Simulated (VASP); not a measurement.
# MnS (P4_2/mmc) in VASP: further runs

One crystal, MnS, is run at these levels: PBEsol+U, r2SCAN; tasks: single point.

Program: VASP 6.6.1. These are calculated values, not measurements. Logs are shortened: lines on timing, memory, paths and dates and some standing lists are left out, and cuts for length are marked.

### Step 1. Starting point

Symmetry: P4_2/mmc, No. 131, tetragonal system. Conventional cell: a = 4.306 Å, b = 4.306 Å, c = 5.361 Å, α = 90.00°, β = 90.00°, γ = 90.00°. Mn (site symmetry mmm) has 4 S at 2.54 Å as nearest neighbours. Around S (site symmetry -4m2) lie 4 Mn at 2.54 Å and 2 S at 2.68 Å.

Measurements of this composition are mostly on another form, of space group No. 225.

### Step 2. Single point, PBEsol+U

The input, INCAR:

```
SYSTEM = MnS
ALGO = Fast ; EDIFF = 1E-7
ENCUT = 520 ; GGA = PS
ISIF = 2 ; ISMEAR = 0
LASPH = .TRUE. ; LCHARG = .TRUE.
LDAU = .TRUE. ; LDAUJ = 0 0
LDAUL = 2 -1 ; LDAUPRINT = 1
LDAUTYPE = 2 ; LDAUU = 3 0
LELF = .TRUE. ; LMAXMIX = 4
LREAL = .FALSE. ; LVHAR = .TRUE.
LWAVE = .FALSE. ; NELM = 150
PREC = Accurate ; SIGMA = 0.05
```

The input, KPOINTS:

```
k-points
0
G
  5 5 4
  0 0 0
```

The input, POSCAR:

```
MnS
1.0
    4.3056791600      0.0000000000      0.0000000000
    0.0000000000      4.3056791600      0.0000000000
    0.0000000000      0.0000000000      5.3605806400
Mn S
2 2
Direct
    0.0000000000      0.5000000000      0.0000000000
    0.5000000000      0.0000000000      0.5000000000
    0.0000000000      0.0000000000      0.2500000000
    0.0000000000      0.0000000000      0.7500000000
```

Potentials or basis: VASP PAW PBE potentials, release 64 (Mn_pv, S).

Run with:

```console
> cat potpaw_PBE.64/Mn_pv/POTCAR potpaw_PBE.64/S/POTCAR > POTCAR
> mpirun -np 1 vasp_std > vasp.out
```

OUTCAR:

```text
SYSTEM = MnS
   EDIFF = 1E-7
   ENCUT = 520
   GGA = PS
   ISIF = 2
   ISMEAR = 0
   LASPH = .TRUE.
   LREAL = .FALSE.
   NELM = 150
   PREC = Accurate

 ion  position               nearest neighbor table
   1  0.000  0.500  0.000-   3 2.54   4 2.54   3 2.54   4 2.54
   2  0.500  0.000  0.500-   3 2.54   4 2.54   3 2.54   4 2.54
   3  0.000  0.000  0.250-   1 2.54   2 2.54   1 2.54   2 2.54   4 2.68   4 2.68
   4  0.000  0.000  0.750-   1 2.54   2 2.54   1 2.54   2 2.54   3 2.68   3 2.68

  LATTYP: Found a simple tetragonal cell.
 ALAT       =     4.3056791600
 C/A-ratio  =     1.2450023424

  Lattice vectors:

 A1 = (   4.3056791600,   0.0000000000,   0.0000000000)
 A2 = (   0.0000000000,   4.3056791600,   0.0000000000)
 A3 = (   0.0000000000,   0.0000000000,   5.3605806400)

Analysis of symmetry for initial positions (statically):
=====================================================================
 Subroutine PRICEL returns:
 Original cell was already a primitive cell.

 Routine SETGRP: Setting up the symmetry group for a
 simple tetragonal supercell.

 Subroutine GETGRP returns: Found 16 space group operations
 (whereof  8 operations were pure point group operations)
 out of a pool of 16 trial point group operations.

The static configuration has the point symmetry D_2h.
 The point group associated with its full space group is D_4h.

Analysis of symmetry for dynamics (positions and initial velocities):
=====================================================================
 Subroutine PRICEL returns:
 Original cell was already a primitive cell.

 Routine SETGRP: Setting up the symmetry group for a
 simple tetragonal supercell.

 Subroutine GETGRP returns: Found 16 space group operations
 (whereof  8 operations were pure point group operations)
 out of a pool of 16 trial point group operations.

The dynamic configuration has the point symmetry D_2h.
 The point group associated with its full space group is D_4h.

 Subroutine INISYM returns: Found 16 space group operations
 (whereof  8 operations are pure point group operations),
 and found     1 'primitive' translations

----------------------------------------------------------------------------------------

                                     Primitive cell

  volume of cell :      99.3791

  direct lattice vectors                    reciprocal lattice vectors
     4.305679160  0.000000000  0.000000000     0.232251397  0.000000000  0.000000000
     0.000000000  4.305679160  0.000000000     0.000000000  0.232251397  0.000000000
     0.000000000  0.000000000  5.360580640     0.000000000  0.000000000  0.186546956

  length of vectors
     4.305679160  4.305679160  5.360580640     0.232251397  0.232251397  0.186546956

  position of ions in fractional coordinates (direct lattice)
     0.000000000  0.500000000  0.000000000
     0.500000000  0.000000000  0.500000000
     0.000000000  0.000000000  0.250000000
     0.000000000  0.000000000  0.750000000

  ion indices of the primitive-cell ions
   primitive index   ion index
                 1           1
                 2           2
                 3           3
                 4           4
[... 90 lines left out ...]
 LDA+U is selected, type is set to LDAUTYPE =  2
   angular momentum for each species LDAUL =     2   -1
   U (eV)           for each species LDAUU =   3.0  0.0
   J (eV)           for each species LDAUJ =   0.0  0.0
   GGA     = PS    functional components
   LHFCALC =     F    Hartree Fock is set to
   AEXX    =    0.0000 exact exchange contribution
   IVDW    =     0    specifies the selected vdW correction
   LEPSILON=     F    determine dielectric tensor
   LRPA    =     F    only Hartree local field effects (RPA)
 non-spin polarized calculation
 RMM-DIIS sequential band-by-band and
 Gauss-broadening in eV      SIGMA  =   0.05
  energy-cutoff  :      520.00
  volume of cell :       99.38
 maximum number of plane-waves:      2691
   NGX = 17   NGY = 17   NGZ = 19

atom =   1  type =  1  l = 2

 onsite density matrix

spin component  1

  0.8681  0.0000 -0.0000  0.0000  0.0000
  0.0000  0.3139  0.0000 -0.0000  0.0000
 -0.0000  0.0000  0.8725  0.0000 -0.0803
  0.0000 -0.0000  0.0000  0.0946  0.0000
  0.0000  0.0000 -0.0803  0.0000  0.4004

spin component  2

  0.8681  0.0000 -0.0000  0.0000  0.0000
  0.0000  0.3139  0.0000 -0.0000  0.0000
 -0.0000  0.0000  0.8725  0.0000 -0.0803
  0.0000 -0.0000  0.0000  0.0946  0.0000
  0.0000  0.0000 -0.0803  0.0000  0.4004

 occupancies and eigenvectors

  o =  0.0946  v =  0.0000  0.0000  0.0000  1.0000  0.0000  0.0000  0.0000  0.0000  0.0000  0.0000      0.0000  0.0000  0.0000  0.0000  0.0000  0.0000  0.0000  0.0000  0.0000  0.0000
  o =  0.0946  v =  0.0000  0.0000  0.0000  0.0000  0.0000  0.0000  0.0000  0.0000  1.0000  0.0000      0.0000  0.0000  0.0000  0.0000  0.0000  0.0000  0.0000  0.0000  0.0000  0.0000
[... 6 lines left out ...]
  o =  0.8858  v =  0.0000  0.0000  0.0000  0.0000  0.0000  0.0000 -0.0000 -0.9866  0.0000  0.1633      0.0000  0.0000  0.0000  0.0000  0.0000  0.0000  0.0000  0.0000  0.0000  0.0000
  o =  0.8858  v =  0.0000 -0.0000 -0.9866  0.0000  0.1633  0.0000  0.0000  0.0000  0.0000  0.0000      0.0000  0.0000  0.0000  0.0000  0.0000  0.0000  0.0000  0.0000  0.0000  0.0000

atom =   2  type =  1  l = 2

 onsite density matrix

spin component  1

  0.8681  0.0000 -0.0000  0.0000 -0.0000
  0.0000  0.0946  0.0000  0.0000  0.0000
 -0.0000  0.0000  0.8725  0.0000  0.0803
  0.0000  0.0000  0.0000  0.3139  0.0000
 -0.0000  0.0000  0.0803  0.0000  0.4004

spin component  2

  0.8681  0.0000 -0.0000  0.0000 -0.0000
  0.0000  0.0946  0.0000  0.0000  0.0000
 -0.0000  0.0000  0.8725  0.0000  0.0803
  0.0000  0.0000  0.0000  0.3139  0.0000
 -0.0000  0.0000  0.0803  0.0000  0.4004

 occupancies and eigenvectors

  o =  0.0946  v =  0.0000  1.0000 -0.0000  0.0000  0.0000  0.0000  0.0000  0.0000  0.0000  0.0000      0.0000  0.0000  0.0000  0.0000  0.0000  0.0000  0.0000  0.0000  0.0000  0.0000
  o =  0.0946  v =  0.0000  0.0000  0.0000  0.0000  0.0000  0.0000  1.0000 -0.0000  0.0000  0.0000      0.0000  0.0000  0.0000  0.0000  0.0000  0.0000  0.0000  0.0000  0.0000  0.0000
  o =  0.3139  v =  0.0000  0.0000  0.0000  1.0000  0.0000  0.0000  0.0000  0.0000  0.0000  0.0000      0.0000  0.0000  0.0000  0.0000  0.0000  0.0000  0.0000  0.0000  0.0000  0.0000
  o =  0.3139  v =  0.0000  0.0000  0.0000  0.0000  0.0000  0.0000  0.0000  0.0000  1.0000  0.0000      0.0000  0.0000  0.0000  0.0000  0.0000  0.0000  0.0000  0.0000  0.0000  0.0000
  o =  0.3871  v =  0.0000  0.0000  0.1633  0.0000 -0.9866  0.0000  0.0000  0.0000  0.0000  0.0000      0.0000  0.0000  0.0000  0.0000  0.0000  0.0000  0.0000  0.0000  0.0000  0.0000
  o =  0.3871  v =  0.0000  0.0000  0.0000  0.0000  0.0000  0.0000  0.0000  0.1633  0.0000 -0.9866      0.0000  0.0000  0.0000  0.0000  0.0000  0.0000  0.0000  0.0000  0.0000  0.0000
  o =  0.8681  v =  0.0000  0.0000  0.0000  0.0000  0.0000  1.0000  0.0000  0.0000  0.0000  0.0000      0.0000  0.0000  0.0000  0.0000  0.0000  0.0000  0.0000  0.0000  0.0000  0.0000
  o =  0.8681  v =  1.0000  0.0000  0.0000  0.0000  0.0000  0.0000  0.0000  0.0000  0.0000  0.0000      0.0000  0.0000  0.0000  0.0000  0.0000  0.0000  0.0000  0.0000  0.0000  0.0000
  o =  0.8858  v =  0.0000 -0.0000 -0.9866  0.0000 -0.1633  0.0000  0.0000  0.0000  0.0000  0.0000      0.0000  0.0000  0.0000  0.0000  0.0000  0.0000  0.0000  0.0000  0.0000  0.0000
  o =  0.8858  v =  0.0000  0.0000  0.0000  0.0000  0.0000  0.0000 -0.0000 -0.9866  0.0000 -0.1633      0.0000  0.0000  0.0000  0.0000  0.0000  0.0000  0.0000  0.0000  0.0000  0.0000

 number of electron      38.0000079 magnetization

 Free energy of the ion-electron system (eV)
  ---------------------------------------------------
  ext. energy  EPLUGINS =         0.00000000
  ---------------------------------------------------
  free energy    TOTEN  =       -17.25648804 eV

  energy without entropy =      -17.25245731  energy(sigma->0) =      -17.25447268

 E-fermi :   3.1320     XC(G=0):  -9.0145

 val. band max:        3.0778974063   @ k =   0.4000   0.4000   0.2500
 cond. band min:       3.1443446498   @ k =   0.2000   0.0000   0.2500
 fundamental gap:      0.0664472435
 Fermi energy:         3.1319718925

 k-point     1 :       0.0000    0.0000    0.0000
  band No.  band energies     occupation
      1     -44.9620      2.00000
      2     -44.9598      2.00000
      3     -44.5014      2.00000
      4     -44.5014      2.00000
      5     -44.4276      2.00000
      6     -44.4276      2.00000
[... 457 lines left out ...]
     22       3.4614      0.00000
     23       3.9553      0.00000

------------------------ aborting loop because EDIFF is reached ----------------------------------------

  FORCE on cell =-STRESS in cart. coord.  units (eV):
  Direction    XX          YY          ZZ          XY          YZ          ZX
  --------------------------------------------------------------------------------------
  -------------------------------------------------------------------------------------
  Total      -12.6897587    -12.6897587     -5.7104112     -0.0000000      0.0000000      0.0000000
  in kB     -204.5826416   -204.5826416    -92.0625085     -0.0000000      0.0000000      0.0000000
  external PRESSURE =    -167.0759306 kB  Pullay stress =       0.0000000 kB

 VOLUME and BASIS-vectors are now :
 -----------------------------------------------------------------------------
  energy-cutoff  :      520.00
  volume of cell :       99.38
      direct lattice vectors                 reciprocal lattice vectors
     4.305679160  0.000000000  0.000000000     0.232251397  0.000000000  0.000000000
     0.000000000  4.305679160  0.000000000     0.000000000  0.232251397  0.000000000
     0.000000000  0.000000000  5.360580640     0.000000000  0.000000000  0.186546956

 POSITION                                       TOTAL-FORCE (eV/Angst)
 -----------------------------------------------------------------------------------
      0.00000      2.15284      0.00000         0.000000      0.000000      0.000000
      2.15284      0.00000      2.68029         0.000000      0.000000      0.000000
      0.00000      0.00000      1.34015         0.000000      0.000000      0.000000
      0.00000      0.00000      4.02044        -0.000000      0.000000     -0.000000
 -----------------------------------------------------------------------------------
    total drift:                                0.000000      0.000000     -0.000000

  FREE ENERGIE OF THE ION-ELECTRON SYSTEM (eV)
  ---------------------------------------------------
  free  energy   TOTEN  =       -17.2564880426 eV

  energy  without entropy=      -17.2524573118  energy(sigma->0) =      -17.25447268
```

Wall time 41 s (1 thread of AMD EPYC 9R45 (Zen 5), shared host); peak memory 0.18 GiB.

Results:

```
Free energy            : -17.2565 eV
Pressure               : -16.7 GPa
Band gap on the k mesh : none (metal or under the smearing width)
```

Levels at points of the mesh, in eV from the Fermi level:
| k point | band 16 | band 17 | band 18 | band 19 | band 20 | band 21 | band 22 | band 23 |
| --- | --- | --- | --- | --- | --- | --- | --- | --- |
| (0.00, 0.00, 0.00) | -1.43 | -1.41 | -1.08 | 0.52 | 0.52 | 0.52 | 1.70 | 1.95 |
| (0.00, 0.00, 0.50) | -1.41 | -1.25 | -1.25 | -0.39 | -0.39 | 0.71 | 0.71 | 1.27 |

Eigenvalues of the final occupation matrices:
```tsv
site	spin	trace	eigenvalues
site 1 d	1	2.55	0.09 0.31 0.39 0.87 0.89
site 1 d	2	2.55	0.09 0.31 0.39 0.87 0.89
site 2 d	1	2.55	0.09 0.31 0.39 0.87 0.89
site 2 d	2	2.55	0.09 0.31 0.39 0.87 0.89
```

Caveat: the PAW data sets were made with another functional, which shifts forces and pressure a little; the run has no spin polarisation; U without spin polarisation on a metal has little footing.

### Step 3. Single point, r2SCAN, collinear spin, ferromagnetic start

The input, INCAR:

```
SYSTEM = MnS
PREC     = Accurate       ! precision mode
ENCUT    = 520            ! plane-wave cutoff, eV
EDIFF    = 1E-7           ! SCF threshold, eV
ISMEAR   = 0              ! smearing method
SIGMA    = 0.05           ! smearing width, eV
LREAL    = .False.        ! projectors in reciprocal space
LASPH    = .True.         ! aspherical terms in the spheres
NELM     = 150            ! most SCF steps
ALGO     = Normal         ! electronic algorithm
ISIF     = 2              ! what is computed and relaxed
LWAVE    = .False.        ! write WAVECAR
LCHARG   = .False.        ! write CHGCAR
ISPIN    = 2              ! spin polarisation
MAGMOM   = 4 4 0 0        ! initial moments
LORBIT   = 11             ! projections on sites
LMAXMIX  = 4              ! l up to which the mixer works
METAGGA  = R2SCAN         ! meta-GGA
LMIXTAU  = .True.       
NBANDS   = 31             ! bands
```

The input, KPOINTS:

```
Automatic mesh
0
Gamma
  5 5 4
  0 0 0
```

POSCAR is that of step 2.

Potentials or basis: VASP PAW PBE potentials, release 64 (Mn_pv, S).

Run with:

```console
> cat potpaw_PBE.64/Mn_pv/POTCAR potpaw_PBE.64/S/POTCAR > POTCAR
> mpirun -np 1 vasp_std > vasp.out
```

Run time: 2.8 min. Hardware: 1 thread of Intel Xeon 6975P-C (Granite Rapids), shared host; peak memory 0.28 GiB.

It converged, with:

* Free energy: -46.4432 eV
* Pressure: -3.4 GPa
* Band gap on the k mesh: none (metal or under the smearing width)
* Net moment: 8.70 μB per cell
* Site moments: Mn +4.27; S -0.07 μB
* Valence electrons inside the program's atomic spheres: Mn 11.29; S 3.70

Stress tensor (GPa, compression positive):
```
-8.11  0.00  0.00
 0.00 -8.11  0.00
 0.00  0.00  6.12
```

Levels at points of the mesh, in eV from the Fermi level:
Spin up:
```csv
k point,band 20,band 21,band 22,band 23,band 24,band 25,band 26,band 27
"(0.00, 0.00, 0.00)",-3.81,-2.76,-0.23,-0.08,-0.08,1.82,2.31,3.77
"(0.00, 0.00, 0.50)",-3.23,-2.29,-2.29,-1.32,-1.32,0.90,0.90,3.77
```
Spin down:
| k point | band 12 | band 13 | band 14 | band 15 | band 16 | band 17 | band 18 | band 19 |
| --- | --- | --- | --- | --- | --- | --- | --- | --- |
| (0.00, 0.00, 0.00) | -3.56 | -3.56 | -1.75 | 0.43 | 1.25 | 1.46 | 1.53 | 1.70 |
| (0.00, 0.00, 0.50) | -3.88 | -3.68 | -3.68 | -0.57 | -0.57 | 1.54 | 1.54 | 1.56 |

Caveat: the PAW data sets were made with another functional, which shifts forces and pressure a little; semilocal functionals often make such compounds metallic where correlation or magnetic order opens a gap, which also shifts bond lengths; only a ferromagnetic start was run, and an antiferromagnetic order may lie lower in energy.

### Step 4. Single point, r2SCAN, collinear spin, antiferromagnetic start

The input, INCAR:

```
SYSTEM = MnS
  PREC = Accurate
  ENCUT = 520
  EDIFF = 1E-6
  ISMEAR = 0
  SIGMA = 0.05
  LREAL = .FALSE.
  LASPH = .TRUE.
  NELM = 150
  ALGO = Normal
  ISIF = 2
  LWAVE = .FALSE.
  LCHARG = .TRUE.
  ISPIN = 2
  MAGMOM = 4 -4 0 0
  LORBIT = 11
  LMAXMIX = 4
  METAGGA = R2SCAN
  LMIXTAU = .TRUE.
  LELF = .TRUE.
  LVHAR = .TRUE.
  NBANDS = 31
```

The input, KPOINTS:

```
regular mesh
0
G
  5 5 4
  0 0 0
```

POSCAR is that of step 3.

Run with:

```console
> cat potpaw_PBE.64/Mn_pv/POTCAR potpaw_PBE.64/S/POTCAR > POTCAR
> mpirun -np 1 vasp_std > vasp.out
```

Run time: 2.4 min. Hardware: 1 thread of Intel Xeon 6975P-C (Granite Rapids), shared host; peak memory 0.29 GiB.

Results (log left out):

| Property | Result |
| --- | --- |
| Free energy | -46.3601 eV |
| Pressure | -2.8 GPa |
| Band gap on the k mesh | none (metal or under the smearing width) |
| Net moment | 0.00 μB per cell |
| Site moments | Mn +4.29, -4.29; S +0.00 μB |
| Valence electrons inside the program's atomic spheres | Mn 11.29; S 3.71 |

Stress tensor (GPa, compression positive):
```
-9.57  0.00  0.00
 0.00 -9.57  0.00
 0.00  0.00 10.60
```

Levels at points of the mesh, in eV from the Fermi level:
Spin up:
```tsv
k point	band 16	band 17	band 18	band 19	band 20	band 21	band 22	band 23
(0.00, 0.00, 0.00)	-3.78	-3.17	-0.87	-0.51	0.94	1.24	1.72	1.75
(0.00, 0.00, 0.50)	-3.56	-3.31	-2.48	-1.34	-0.41	0.65	1.23	1.36
```
Spin down:
| k point | band 16 | band 17 | band 18 | band 19 | band 20 | band 21 | band 22 | band 23 |
| --- | --- | --- | --- | --- | --- | --- | --- | --- |
| (0.00, 0.00, 0.00) | -3.78 | -3.17 | -0.87 | -0.51 | 0.94 | 1.24 | 1.72 | 1.75 |
| (0.00, 0.00, 0.50) | -3.56 | -3.31 | -2.48 | -1.34 | -0.41 | 0.65 | 1.23 | 1.36 |

Caveat: the PAW data sets were made with another functional, which shifts forces and pressure a little; semilocal functionals often make such compounds metallic where correlation or magnetic order opens a gap, which also shifts bond lengths.

### Step 5. Single point, r2SCAN, collinear spin, zero start

The input, INCAR:

```
SYSTEM = MnS
PREC = Accurate ; ENCUT = 520
EDIFF = 1E-7 ; ISMEAR = 0
SIGMA = 0.05 ; LREAL = .False.
LASPH = .True. ; NELM = 150
ALGO = Normal ; ISIF = 2
LWAVE = .False. ; LCHARG = .False.
ISPIN = 2 ; MAGMOM = 0 0 0 0
LORBIT = 11 ; LMAXMIX = 4
METAGGA = R2SCAN ; LMIXTAU = .True.
NBANDS = 31
```

The input, KPOINTS:

```
Automatic mesh
0
Gamma
  5 5 4
  0 0 0
```

POSCAR is that of step 4.

Run with:

```console
> cat potpaw_PBE.64/Mn_pv/POTCAR potpaw_PBE.64/S/POTCAR > POTCAR
> mpirun -np 1 vasp_std > vasp.out
```

Run time: 5.1 min. Hardware: 1 thread of Intel Xeon 6975P-C (Granite Rapids), shared host; peak memory 0.31 GiB.

It converged, with:

```
Free energy                                           : -39.9974 eV
Pressure                                              : -17.9 GPa
Band gap on the k mesh                                : none (metal or under the smearing width)
Net moment                                            : 0.00 μB per cell
Valence electrons inside the program's atomic spheres : Mn 11.40; S 3.60
```

Stress tensor (GPa, compression positive):
```
-22.01   0.00   0.00
  0.00 -22.01   0.00
  0.00   0.00  -9.80
```

Levels at points of the mesh, in eV from the Fermi level:
Spin up:
| k point | band 16 | band 17 | band 18 | band 19 | band 20 | band 21 | band 22 | band 23 |
| --- | --- | --- | --- | --- | --- | --- | --- | --- |
| (0.00, 0.00, 0.00) | -0.72 | -0.71 | -0.35 | 0.20 | 0.20 | 0.57 | 1.92 | 2.05 |
| (0.00, 0.00, 0.50) | -0.79 | -0.53 | -0.53 | -0.11 | -0.11 | 0.37 | 0.37 | 1.26 |
Spin down:
```
           k point  band 16  band 17  band 18  band 19  band 20  band 21  band 22  band 23
(0.00, 0.00, 0.00)    -0.72    -0.71    -0.35     0.20     0.20     0.57     1.92     2.05
(0.00, 0.00, 0.50)    -0.79    -0.53    -0.53    -0.11    -0.11     0.37     0.37     1.26
```

Caveat: so large a pressure means that the cell lies far from this level's equilibrium, or that cutoff or potentials fall short; the potentials were made for another functional, which shifts forces and pressure; semilocal functionals often make such compounds metallic where correlation or magnetic order opens a gap, which also shifts bond lengths. With open d or f shells a metallic result of r2SCAN can be an artefact of self-interaction; +U or a hybrid may open a gap.

### Step 6. The runs side by side

```csv
level,spin,U,gap on the mesh (eV),pressure (GPa),moment (μB)
PBEsol+U,off,Mn d U = 3 eV,none,-16.7,-
r2SCAN,"collinear, ferromagnetic start",-,none,-3.4,8.70
r2SCAN,"collinear, antiferromagnetic start",-,none,-2.8,0.00
r2SCAN,"collinear, zero start",-,none,-17.9,0.00
```

Alike in all rows: task single point; potentials or basis VASP PAW PBE potentials, release 64 (Mn_pv, S); cell as given; k mesh 5 × 5 × 4; cutoff (eV) 520; smearing gaussian 0.05 eV.

Every run on the cell as given and a fine mesh finds a metal. The pressure there spans -17.9 GPa (r2SCAN) to -2.8 GPa (r2SCAN); a positive pressure means that this level wants a larger cell, a negative one a smaller.

Caveats: the PAW data sets were made with another functional, which shifts forces and pressure a little (some runs); semilocal functionals often make such compounds metallic where correlation or magnetic order opens a gap, which also shifts bond lengths (some runs); U without spin polarisation on a metal has little footing (some runs); so large a pressure means that the cell lies far from this level's equilibrium, or that cutoff or potentials fall short (some runs); the potentials were made for another functional, which shifts forces and pressure (some runs).

Absolute energies hang on the potentials; compare differences alone.
